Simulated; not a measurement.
## Structure optimisation: silicon, A15

All numbers below come from DFT, revPBE, plane waves (420 eV) with PAW, scalar-relativistic. The PAW files were generated under PBE, with cores re-solved for the functional.

k-point mesh 5×5×5, Fermi-Dirac smearing 0.1 eV, no spin polarisation. Cell and atoms relax.

Starting structure:

```yaml
crystal:
  lattice:
    - [4.9341184017, 0.0, 0.0]
    - [0.0, 4.9341184017, 0.0]
    - [0.0, 0.0, 4.9341184017]
  atoms:
    - { symbol: Si, position: [0.0, 0.0, 0.0] }
    - { symbol: Si, position: [0.5, 0.5, 0.5] }
    - { symbol: Si, position: [0.25, 0.0, 0.5] }
    - { symbol: Si, position: [0.75, 0.0, 0.5] }
    - { symbol: Si, position: [0.5, 0.25, 0.0] }
    - { symbol: Si, position: [0.5, 0.75, 0.0] }
    - { symbol: Si, position: [0.0, 0.5, 0.25] }
    - { symbol: Si, position: [0.0, 0.5, 0.75] }
hamiltonian:
  xc: revpbe
  pseudopotentials:
    kind: paw
    paw:
      Si: "pseudopotentials/Si.paw"
basis:
  ecutwfc: 420
  fft_grid_basis: typed
kpoints:
  mp_grid: { grid: [5, 5, 5], shift: [0, 0, 0] }
magnetization:
  spin_polarized: false
scf:
  occupations: { method: fermi_dirac, width: 0.1 }
relax:
  max_steps: 60
  f_tol: 0.01
  cell: {}
```

Q: What cell does the relaxation end in?

A: Pm-3n with a = 4.931 Å; 14.99 Å³ per atom against 15.02 at the start (-0.2 %).

Q: How much energy does the relaxation gain?

A: 0.0 meV per atom.

The revPBE relaxation behind this (8 atoms in its input) took 1.3 s of wall time on 4 threads of Arm Neoverse V2, with a peak memory of 0.4 GiB. Launch command: `dft run input.yaml --threads 4 --pin off --max-ram 8192MiB --backend cpu --events-out ev --progress --plain --runs-dir out`. The host was shared with other jobs. The program was a development build.
